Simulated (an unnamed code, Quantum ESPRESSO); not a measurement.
# Work function of Nb(100), 5 layers, one monolayer of O on bridge sites, part 2 of 6

Aim: the work function of each face of Nb(100), 5 layers, one monolayer of O on bridge sites, and how it moves with functional, pseudopotentials and boundary condition.

Quantum ESPRESSO 7.5; plane-wave DFT, PBE, GBRV ultrasoft pseudopotentials; geometry and cross-check by the unnamed code with PAW datasets.

So far. Step 2 (Relaxation with the unnamed code): The relaxation lowers the energy by 308 meV an atom. Held were the atoms numbered 1, 2 and 3; the forces quoted are those on the free ones.

## (3) SCF with pw.x

A dipole correction (tefield, dipfield, eamp = 0) lets each face keep its own vacuum level; its ramp sits in the vacuum at emaxpos, and symmetry is switched off.

Level of this step: plane-wave DFT, PBE, GBRV ultrasoft pseudopotentials (Quantum ESPRESSO 7.5).

Contents of scf.in:

```
&control
  prefix = 'scf'
  outdir = './out'
  pseudo_dir = './pseudo'
  calculation = 'scf'
  tprnfor = .true.
  tefield = .true.
  dipfield = .true.
/
&system
  ibrav = 0
  nat = 6
  ntyp = 2
  ecutwfc = 40
  ecutrho = 200
  occupations = 'smearing'
  smearing = 'mv'
  degauss = 0.02
  edir = 3
  emaxpos = 0.97
  eopreg = 0.04
  eamp = 0.0
/
&electrons
  conv_thr = 1e-07
  mixing_beta = 0.4
  electron_maxstep = 120
  mixing_mode = 'local-TF'
/
ATOMIC_SPECIES
  Nb  92.9064  nb_pbe_v1.uspp.F.UPF
  O   15.9990  o_pbe_v1.2.uspp.F.UPF
CELL_PARAMETERS angstrom
  3.30000000000000 0.00000000000000 0.00000000000000
  0.00000000000000 3.30000000000000 0.00000000000000
  0.00000000000000 0.00000000000000 25.60000000000000
ATOMIC_POSITIONS crystal
  Nb  0.000000000000 0.000000000000 0.324218750000
  Nb  0.500000000000 0.500000000000 0.388671875000
  Nb  0.000000000000 0.000000000000 0.453125000000
  Nb  0.500000000000 0.500000000000 0.515159951824
  Nb  0.000000000000 0.000000000000 0.589489719207
  O   0.500000000000 0.000000000000 0.628556578607
K_POINTS automatic
  8 8 1 0 0 0
```

The run is started by

```
$ OMP_NUM_THREADS=1 mpirun -n 4 pw.x -nk 4 -in scf.in > scf.out
```

The log of the run:

```text
Program PWSCF v.7.5 starts
[citation notice left out]

     Parallel version (MPI & OpenMP), running on       4 processor cores
     Number of MPI processes:                 4
     Threads/MPI process:                     1

     MPI processes distributed on     1 nodes
[...]
Current dimensions of program PWSCF are:
     Max number of different atomic species (ntypx) = 10
     Max number of k-points (npk) =  40000
     Max angular momentum in pseudopotentials (lmaxx) =  4
     Presently no symmetry can be used with electric field

     K-points division:     npool     =       4
     Subspace diagonalization in iterative solution of the eigenvalue problem:
     a serial algorithm will be used

     G-vector sticks info
     --------------------
     sticks:   dense  smooth     PW     G-vecs:    dense   smooth      PW
     Sum         621     497    145                89773    64403   10941

     Using Slab Decomposition

     bravais-lattice index     =            0
     lattice parameter (alat)  =       6.2361  a.u.
     unit-cell volume          =    1881.3277 (a.u.)^3
     number of atoms/cell      =            6
     number of atomic types    =            2
     number of electrons       =        71.00
     number of Kohn-Sham states=           43
     kinetic-energy cutoff     =      40.0000  Ry
     charge density cutoff     =     200.0000  Ry
     scf convergence threshold =      1.0E-07
     mixing beta               =       0.4000
     number of iterations used =            8  local-TF  mixing
     Exchange-correlation= SLA  PW   PBE  PBE
                           (   1   4   3   4   0   0   0)

     celldm(1)=   6.236096  celldm(2)=   0.000000  celldm(3)=   0.000000
     celldm(4)=   0.000000  celldm(5)=   0.000000  celldm(6)=   0.000000

     crystal axes: (cart. coord. in units of alat)
               a(1) = (   1.000000   0.000000   0.000000 )
               a(2) = (   0.000000   1.000000   0.000000 )
               a(3) = (   0.000000   0.000000   7.757576 )

     reciprocal axes: (cart. coord. in units 2 pi/alat)
               b(1) = (  1.000000  0.000000  0.000000 )
               b(2) = (  0.000000  1.000000  0.000000 )
               b(3) = (  0.000000  0.000000  0.128906 )

     PseudoPot. # 1 for Nb read from file:
     ./pseudo/nb_pbe_v1.uspp.F.UPF
     Pseudo is Ultrasoft + core correction, Zval = 13.0
     Generated by new atomic code, or converted to UPF format
     Using radial grid of  887 points,  6 beta functions with:
                l(1) =   0
                l(2) =   0
                l(3) =   1
                l(4) =   1
                l(5) =   2
                l(6) =   2
     Q(r) pseudized with  6 coefficients,  rinner =    1.000   1.000   1.000
                                                       1.000   1.000

     PseudoPot. # 2 for O  read from file:
     ./pseudo/o_pbe_v1.2.uspp.F.UPF
     Pseudo is Ultrasoft + core correction, Zval =  6.0
     Generated by new atomic code, or converted to UPF format
     Using radial grid of  737 points,  5 beta functions with:
                l(1) =   0
                l(2) =   0
                l(3) =   1
                l(4) =   1
                l(5) =   2
     Q(r) pseudized with  8 coefficients,  rinner =    0.900   0.900   0.900
                                                       0.900   0.900

     atomic species   valence    mass     pseudopotential
     Nb               13.00    92.90640     Nb( 1.00)
     O                 6.00    15.99900     O ( 1.00)

     No symmetry found

   Cartesian axes

     site n.     atom                  positions (alat units)
         1        Nb     tau(   1) = (   0.0000000   0.0000000   2.5151515  )
         2        Nb     tau(   2) = (   0.5000000   0.5000000   3.0151515  )
         3        Nb     tau(   3) = (   0.0000000   0.0000000   3.5151515  )
         4        Nb     tau(   4) = (   0.5000000   0.5000000   3.9963924  )
         5        Nb     tau(   5) = (   0.0000000   0.0000000   4.5730112  )
         6        O      tau(   6) = (   0.5000000   0.0000000   4.8760753  )

     number of k points=    34  Marzari-Vanderbilt smearing, width (Ry)=  0.0200
                       cart. coord. in units 2pi/alat
        k(    1) = (   0.0000000   0.0000000   0.0000000), wk =   0.0312500
        k(    2) = (   0.0000000   0.1250000   0.0000000), wk =   0.0625000
        k(    3) = (   0.0000000   0.2500000   0.0000000), wk =   0.0625000
        k(    4) = (   0.0000000   0.3750000   0.0000000), wk =   0.0625000
        k(    5) = (   0.0000000  -0.5000000   0.0000000), wk =   0.0312500
        k(    6) = (   0.1250000   0.0000000   0.0000000), wk =   0.0625000
        k(    7) = (   0.1250000   0.1250000   0.0000000), wk =   0.0625000
        k(    8) = (   0.1250000   0.2500000   0.0000000), wk =   0.0625000
        k(    9) = (   0.1250000   0.3750000   0.0000000), wk =   0.0625000
        k(   10) = (   0.1250000  -0.5000000   0.0000000), wk =   0.0625000
[...]
k(   34) = (  -0.5000000  -0.5000000   0.0000000), wk =   0.0312500

     Dense  grid:    89773 G-vectors     FFT dimensions: (  30,  30, 225)

     Smooth grid:    64403 G-vectors     FFT dimensions: (  25,  25, 200)

     Check: negative core charge=   -0.000001

     Initial potential from superposition of free atoms

     starting charge      70.9863, renormalised to      71.0000

     negative rho (up, down):  5.118E-03 0.000E+00

     Adding external electric field

     Computed dipole along edir(3) :
        Dipole               -0.0097 Ry au,         -0.0247 Debye
        Dipole field         -0.0001 Ry au,

        Potential amp.        0.0060 Ry
        Total length         46.4419 bohr

     Starting wfcs are   69 randomized atomic wfcs

     Self-consistent Calculation

     iteration #  1     ecut=    40.00 Ry     beta= 0.40
     Davidson diagonalization with overlap
     ethr =  1.00E-02,  avg # of iterations =  2.0

     negative rho (up, down):  2.920E-03 0.000E+00

     Adding external electric field

     Computed dipole along edir(3) :
        Dipole               -0.0238 Ry au,         -0.0605 Debye
        Dipole field         -0.0002 Ry au,

        Potential amp.        0.0148 Ry
        Total length         46.4419 bohr

[...]
iteration # 18     ecut=    40.00 Ry     beta= 0.40
[...]
negative rho (up, down):  5.175E-03 0.000E+00

[...]
Dipole               -0.1426 Ry au,         -0.3625 Debye
[...]
total energy              =    -621.86641061 Ry
     estimated scf accuracy    <       0.00021785 Ry

     iteration # 19     ecut=    40.00 Ry     beta= 0.40
[...]
negative rho (up, down):  5.609E-03 0.000E+00

[...]
Dipole               -0.1386 Ry au,         -0.3522 Debye
[...]
total energy              =    -621.86641383 Ry
     estimated scf accuracy    <       0.00005566 Ry

     iteration # 20     ecut=    40.00 Ry     beta= 0.40
[...]
negative rho (up, down):  5.793E-03 0.000E+00

[...]
Dipole               -0.1377 Ry au,         -0.3499 Debye
[...]
total energy              =    -621.86641215 Ry
     estimated scf accuracy    <       0.00001954 Ry

     iteration # 21     ecut=    40.00 Ry     beta= 0.40
[...]
negative rho (up, down):  5.792E-03 0.000E+00

[...]
Dipole               -0.1407 Ry au,         -0.3575 Debye
[...]
total energy              =    -621.86641189 Ry
     estimated scf accuracy    <       0.00000595 Ry

     iteration # 22     ecut=    40.00 Ry     beta= 0.40
[...]
negative rho (up, down):  5.720E-03 0.000E+00

[...]
Dipole               -0.1412 Ry au,         -0.3590 Debye
[...]
total energy              =    -621.86641201 Ry
     estimated scf accuracy    <       0.00000222 Ry

     iteration # 23     ecut=    40.00 Ry     beta= 0.40
[...]
negative rho (up, down):  5.716E-03 0.000E+00

[...]
Dipole               -0.1417 Ry au,         -0.3602 Debye
[...]
total energy              =    -621.86641212 Ry
     estimated scf accuracy    <       0.00000072 Ry

     iteration # 24     ecut=    40.00 Ry     beta= 0.40
[...]
negative rho (up, down):  5.721E-03 0.000E+00

[...]
Dipole               -0.1418 Ry au,         -0.3605 Debye
[...]
total energy              =    -621.86641211 Ry
     estimated scf accuracy    <       0.00000015 Ry

     iteration # 25     ecut=    40.00 Ry     beta= 0.40
[...]
negative rho (up, down):  5.710E-03 0.000E+00

[...]
Dipole               -0.1425 Ry au,         -0.3622 Debye
[...]
End of self-consistent calculation

          k = 0.0000 0.0000 0.0000 (  8041 PWs)   bands (ev):

   -52.2046 -51.7023 -51.1271 -50.9940 -50.7883 -28.3842 -28.3209 -28.0954
   -27.8557 -27.6930 -27.6849 -27.3705 -27.2677 -27.2544 -27.1643 -26.9268
   -26.9268 -26.6836 -26.5726 -26.5609 -15.7029  -2.6458  -2.5510  -2.0834
    -0.7826  -0.4328  -0.1976   0.0082   0.4836   0.6683   1.2814   3.1976
     3.4144   3.5271   3.5556   3.6167   3.7956   3.8334   4.4268   4.5243
     4.8699   5.1249   5.2571

          k = 0.0000 0.1250 0.0000 (  8031 PWs)   bands (ev):

   -52.2016 -51.6974 -51.1140 -50.9924 -50.7974 -28.3797 -28.3195 -28.1352
   -27.8672 -27.7367 -27.6787 -27.3708 -27.3558 -27.2438 -27.0898 -26.9725
   -26.9298 -26.6460 -26.5989 -26.5855 -15.6858  -2.5899  -2.5404  -1.8130
    -0.7846  -0.5435   0.0198   0.2001   0.5362   1.0339   1.5596   2.8522
     3.1674   3.2486   3.2967   3.4577   3.9404   3.9584   4.1560   4.7150
     4.8381   5.0801   5.6141

          k = 0.0000 0.2500 0.0000 (  8055 PWs)   bands (ev):

   -52.1943 -51.6856 -51.0786 -50.9886 -50.8234 -28.3689 -28.3176 -28.2286
   -27.9038 -27.8463 -27.6439 -27.4695 -27.4114 -27.1742 -27.0673 -26.9968
   -26.9377 -26.6738 -26.6301 -26.5932 -15.6441  -2.5149  -2.4850  -1.2776
    -1.0477  -0.2128   0.2670   0.4485   0.8523   1.8818   2.5180   2.5274
     2.6506   2.6794   3.0819   3.4516   3.5043   3.8411   4.5531   4.6427
     4.6446   5.3200   5.5421

          k = 0.0000 0.3750 0.0000 (  8080 PWs)   bands (ev):

   -52.1870 -51.6738 -51.0330 -50.9837 -50.8606 -28.3581 -28.3218 -28.3149
   -27.9523 -27.9424 -27.6085 -27.5517 -27.4696 -27.1027 -27.0677 -26.9757
   -26.9464 -26.7853 -26.6284 -26.5842 -15.6020  -2.4894  -2.3959  -1.6630
    -0.2530  -0.1254   0.2512   0.7604   1.5061   2.0752   2.1944   2.3929
     2.8467   3.0847   3.1659   3.4705   3.5172   4.1105   4.1934   4.6954
     5.1109   5.2929   5.6256

          k = 0.0000-0.5000 0.0000 (  8084 PWs)   bands (ev):

   -52.1840 -51.6688 -51.0085 -50.9788 -50.8846 -28.3558 -28.3536 -28.3184
   -27.9860 -27.9682 -27.5937 -27.5843 -27.4943 -27.1223 -26.9721 -26.9618
   -26.9487 -26.8844 -26.6211 -26.5868 -15.5844  -2.4789  -2.3615  -1.8147
    -0.1688  -0.0934   0.4717   0.9786   1.8031   1.9107   2.0253   2.2564
     3.0088   3.0461   3.3502   3.4085   3.5556   3.9031   4.3648   4.8484
     5.4929   5.7600   5.8084

          k = 0.1250 0.0000 0.0000 (  8031 PWs)   bands (ev):

   -52.2001 -51.6974 -51.1140 -50.9924 -50.7973 -28.4825 -28.2968 -28.0892
   -27.8670 -27.7445 -27.6704 -27.3732 -27.3650 -27.2311 -27.0932 -26.9715
   -26.9302 -26.6458 -26.5975 -26.5870 -15.6039  -2.8495  -2.1427  -1.7688
    -0.5607  -0.5319  -0.0152   0.2553   0.5389   0.6905   1.4197   2.9223
     3.0612   3.3166   3.3230   3.7615   3.8247   3.9672   4.0783   4.8174
     4.8596   5.2688   5.3250

[...]
the Fermi energy is     3.3672 ev

!    total energy              =    -621.86641211 Ry
     estimated scf accuracy    <       0.00000002 Ry
     smearing contrib. (-TS)   =      -0.00154083 Ry
     internal energy E=F+TS    =    -621.86487128 Ry

     The total energy is F=E-TS. E is the sum of the following terms:
     one-electron contribution =   -5567.59265909 Ry
     hartree contribution      =    2785.76251532 Ry
     xc contribution           =     -99.09501694 Ry
     ewald contribution        =    2259.06015380 Ry
     electric field correction =       0.00013563 Ry

     convergence has been achieved in  25 iterations

     negative rho (up, down):  5.710E-03 0.000E+00

     Forces acting on atoms (cartesian axes, Ry/au):

     atom    1 type  1   force =     0.00000001   -0.00000005    0.03080170
     atom    2 type  1   force =     0.00000004    0.00000008   -0.02613665
     atom    3 type  1   force =    -0.00000024   -0.00000009   -0.00446552
     atom    4 type  1   force =    -0.00000004    0.00000013   -0.00002045
     atom    5 type  1   force =     0.00000006   -0.00000002   -0.00126365
     atom    6 type  2   force =     0.00000016   -0.00000005    0.00108457

     Total force =     0.040677     Total SCF correction =     0.000715

[...]
=------------------------------------------------------------------------------=
   JOB DONE.
=------------------------------------------------------------------------------=
[key lines of the parts left out:]
Dipole field         -0.0010 Ry au,
```

Read from the output:

| Quantity | Value |
| --- | --- |
| free energy | -8460.9236 eV |
| Fermi energy | 3.367 eV |
| dipole along the normal | -0.07541 e·Å |

The run needed 25 iterations to bring the estimated error under 1e-07 Ry; the largest force on any atom, held or free, is 0.79 eV/Å.

## (4) Potential by pp.x

plot_num = 11 writes the bare and Hartree potential. It leaves out exchange and correlation, which fade slowly, so it flattens close to the surface.

Contents of pot.in:

```
&inputpp
  prefix = 'scf'
  outdir = './out'
  filplot = 'pot.dat'
  plot_num = 11
/
```

The run is started by

```
$ OMP_NUM_THREADS=1 mpirun -n 4 pp.x -in pot.in > pot.out
```

The log of the run:

```text
[banner, memory and clock lines left out]
Program POST-PROC v.7.5 starts

          URL

     ./out/scf.save/

     IMPORTANT: XC functional enforced from input :
     Exchange-correlation= PBE
                           (   1   4   3   4   0   0   0)
     Any further DFT definition will be discarded
     Please, verify this is what you really want

     Check: negative core charge=   -0.000001

     negative rho (up, down):  5.710E-03 0.000E+00

     Adding external electric field

     Computed dipole along edir(3) :
        Dipole               -0.1425 Ry au,         -0.3622 Debye
        Dipole field         -0.0010 Ry au,

        Potential amp.        0.0884 Ry
        Total length         46.4419 bohr

     Calling punch_plot, plot_num =  11

     Adding external electric field

     Computed dipole along edir(3) :
        Dipole               -0.1425 Ry au,         -0.3622 Debye
        Dipole field         -0.0010 Ry au,

        Potential amp.        0.0884 Ry
        Total length         46.4419 bohr

     Writing data to file  pot.dat
     Message from routine chdens:
     namelist plot not found or invalid, exiting
```

Numbers from this step:

```
work function of the upper face                                       : 4.993 eV
slope of the potential above                                          : 1.78e-5 eV/Å
upper vacuum line continued to the top atoms, over the Fermi level    : 4.993 eV
work function of the lower face                                       : 3.739 eV
slope of the potential below                                          : -0.001305 eV/Å
lower vacuum line continued to the bottom atoms, over the Fermi level : 3.732 eV
```

Electrostatic potential energy of an electron, with the sawtooth; zero at the Fermi level. Potential energy, planar mean against z:

```
z (Å)  potential energy, planar mean (eV)
  0.0                                4.05
  0.5                                3.74
  1.0                                3.74
  1.5                                3.74
  2.0                                3.74
  2.5                                3.74
  3.0                                3.74
  3.5                                3.74
  4.0                                3.73
  4.5                                3.72
  5.0                                3.69
  5.5                                3.62
  6.0                                3.41
  6.5                                2.84
  7.0                                1.31
  7.5                               -3.13
  8.0                               -16.7
  8.5                               -19.5
  9.0                               -7.55
  9.5                               -12.6
 10.0                               -21.2
 10.5                               -10.3
 11.0                               -9.19
 11.5                               -20.9
 12.0                               -14.4
 12.5                               -8.38
 13.0                               -19.6
 13.5                               -15.9
 14.0                               -4.26
 14.5                               -8.87
 15.0                               -21.7
 15.5                               -14.7
 16.0                               -7.83
 16.5                             -0.0817
 17.0                                4.18
 17.5                                4.85
 18.0                                4.97
 18.5                                4.99
 19.0                                4.99
 19.5                                4.99
 20.0                                4.99
 20.5                                4.99
 21.0                                4.99
 21.5                                4.99
 22.0                                4.99
 22.5                                4.99
 23.0                                4.99
 23.5                                4.99
 24.0                                4.99
 24.5                                4.99
 25.0                                4.79
```

Electrostatic potential energy in the ca plane at fractional y = 0.000, with atoms of Nb and O within 0.2 Å of it. With pseudopotentials it is smooth inside the atoms' cores, unlike the true potential.

Ten even steps from '0' (-128 eV) to '9' (5 eV), each cell a mean:
```
72015899973015899986102799999999999999999999
86458999986457999998546899999999999999999999
98889999999889999999888889999999999999999999
99999999999999999999998437999999999999999999
99999999999999999999998327999999999999999999
99999999999999999999998768999999999999999999
87678999998678999998767899999999999999999999
74126999984126899996213799999999999999999999
61004899961004899985000689999999999999999999
```
Columns run along c (16.0 Å, from fractional 0.30 to 0.92 of the cell; values clipped at the 3rd and 97th percentile), rows up along a (3.3 Å). Atoms in or near the plane, at fractional coordinates: Nb at (0.32, 0.00), Nb at (0.45, 0.00), Nb at (0.59, 0.00), O at (0.63, 0.50).

The vacuum is flat to 1.3 meV/Å, so its level is well defined. Inside the slab the curve depends on the local part of the pseudopotentials; only the vacuum level has a meaning of its own.

(Part 2 of 6 ends here.)

[Logs are printed without paths, hosts, clocks, repeated set-up lines and the standing remarks that a program may print on its own settings, such as how far it seeks lower states.]

[Hosts, paths, dates, database ids (printed as entryN), source tags and the programs' standing remarks are cut or masked in the printed files.]

[Maps of the electrostatic potential energy from the unnamed code leave out the sawtooth potential of an applied field or a dipole correction, so their vacuum need not be flat; planar profiles and work functions include it.]
